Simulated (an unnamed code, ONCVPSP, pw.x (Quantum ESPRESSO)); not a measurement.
## nickel (Ni): does the ONCV potential hold in the solid?

- Element: nickel
- Generator: ONCVPSP 4.0.1
- Type: optimised norm-conserving Vanderbilt (ONCV)
- Functional: PBEsol
- Relativity: scalar-relativistic
- Frozen core: [Ar]
- Valence charge: 10
- Reference configuration: 3d8 4s2
- Partial waves: 4s: rc 2.00 bohr, ncon 5, nbas 8, qcut 3.8 1/bohr, 2 projectors, debl 1.7 Ha; p scattering state at 0.38 Ha: rc 2.10 bohr, ncon 4, nbas 8, qcut 4.3 1/bohr, 2 projectors, debl 1.7 Ha; 3d: rc 1.45 bohr, ncon 4, nbas 9, qcut 9.5 1/bohr, 1 projector
- Local potential: polynomial inside 1.10 bohr (lpopt 5, dvloc0 3 Ha)
- Core correction: Teter function, fcfact 2.25, rcfact 1.3

Atomic tests: cutoffs needed: 41 Ha and 55 Ha (the cutoffs (Ha) at which the residual kinetic energy of the hardest occupied pseudo-wave falls to 1 and 0.1 mHa per electron); ghost test: no bound ghost flagged; GHOST(+) flagged for s at 29.2 eV, p at 121.5 eV; largest excitation error: -153 meV (all-electron minus pseudo) for 3d7 4s2 4p1, out of 4 test configurations.

Crystal test: bcc Ni in pw.x 7.5, no spin, 17³ k-points, Fermi–Dirac smearing 0.01 Ry, cutoffs 130/520 Ry. The reference is all-electron LAPW (unnamed code) with the same functional, mesh and smearing; V0 and B0 come from Birch–Murnaghan fits to the pressures at five volumes. Errors are pseudo minus all-electron; Δ is the rms difference of the E(V) curves that follow from these fits, minima aligned, over ±6 % about the mean V0. Mesh and smearing are coarse, so the numbers serve the comparison and aren't converged zero-temperature values; the lattice is a test structure that the element need not adopt. Spin polarisation and strong correlation are left out, which matters for this element.

All-electron: a0 = 2.754 Å (V0 = 10.44 Å³/atom), B0 = 224.2 GPa.

**Question.** How far does the potential miss the all-electron equation of state?

**Answer.** mean pressure error (GPa): +0.67; a0 (Å): 2.756; a0 error (%): +0.10; B0 error (%): +0.7; Δ (meV/atom): 1.5. The generator flags a localised state at positive energy (s at 29 eV).

```csv
V (Å³/atom),P all-electron (GPa),P pseudo (GPa)
9.942,12.33,13.23
10.203,5.42,6.21
10.465,-0.55,0.11
10.727,-5.70,-5.15
10.988,-10.14,-9.71
```

**Question.** At the middle volume, how do free energy and pressure move when the wave cutoff is lowered (ecutrho kept at four times it)?

**Answer.**

```tsv
cutoff (Ry)	shift of F (meV/atom)	shift of P (GPa)
58	+13500.1	-1062.32
78	+436.1	-78.23
104	+7.8	-0.39
```

Input at the middle volume:

```
&control
  calculation='scf', prefix='x', pseudo_dir='./', outdir='./tmp', tstress=.true., disk_io='low'
/
&system
  ibrav=0, nat=1, ntyp=1, ecutwfc=130, ecutrho=520, nbnd=12,
  occupations='smearing', smearing='fd', degauss=0.01
/
&electrons
  conv_thr=1e-09, mixing_beta=0.4, electron_maxstep=70
/
ATOMIC_SPECIES
Ni 1.0 Ni.UPF
CELL_PARAMETERS angstrom
  -1.37792765 1.37792765 1.37792765
  1.37792765 -1.37792765 1.37792765
  1.37792765 1.37792765 -1.37792765
ATOMIC_POSITIONS crystal
Ni 0.0000 0.0000 0.0000
K_POINTS automatic
17 17 17 0 0 0
```

```bash
pw.x < Ni.scf.in > Ni.scf.out
```

Lines of the output:

```
Message from routine setup:
     using ibrav=0 with symmetry is DISCOURAGED, use correct ibrav instead
     lattice parameter (alat)  =       4.5101  a.u.
     unit-cell volume          =      70.6213 (a.u.)^3
     number of electrons       =        10.00
     number of Kohn-Sham states=           12
     kinetic-energy cutoff     =     130.0000  Ry
     charge density cutoff     =     520.0000  Ry
     scf convergence threshold =      1.0E-09
     Exchange-correlation= PBESOL
     number of k points=   165  Fermi-Dirac smearing, width (Ry)=  0.0100
     iteration #  1     ecut=   130.00 Ry     beta= 0.40
     total energy              =     -78.25146928 Ry
     estimated scf accuracy    <       0.00264201 Ry
     iteration #  2     ecut=   130.00 Ry     beta= 0.40
     total energy              =     -78.25177378 Ry
     estimated scf accuracy    <       0.00077899 Ry
     iteration #  3     ecut=   130.00 Ry     beta= 0.40
     total energy              =     -78.25183027 Ry
     estimated scf accuracy    <       0.00022138 Ry
     iteration #  4     ecut=   130.00 Ry     beta= 0.40
     total energy              =     -78.25183432 Ry
     estimated scf accuracy    <       0.00000034 Ry
     iteration #  5     ecut=   130.00 Ry     beta= 0.40
     total energy              =     -78.25183443 Ry
     estimated scf accuracy    <       0.00000004 Ry
     iteration #  6     ecut=   130.00 Ry     beta= 0.40
     total energy              =     -78.25183444 Ry
     estimated scf accuracy    <          2.7E-09 Ry
     iteration #  7     ecut=   130.00 Ry     beta= 0.40
     the Fermi energy is    14.5197 ev
!    total energy              =     -78.25183444 Ry
     estimated scf accuracy    <          5.2E-11 Ry
     smearing contrib. (-TS)   =      -0.00875313 Ry
     The total energy is F=E-TS. E is the sum of the following terms:
     one-electron contribution =      -4.92005493 Ry
     hartree contribution      =      15.97888605 Ry
     xc contribution           =     -19.42163218 Ry
     ewald contribution        =     -69.88028024 Ry
     convergence has been achieved in   7 iterations
          total   stress  (Ry/bohr**3)                   (kbar)     P=        1.14
```

The run at the middle volume (165 k-points, 7 iterations) took about 75 s on one core of a shared host (Intel(R) Xeon(R) Processor @ 2.60GHz, 24 threads, 31 GiB, load 12).
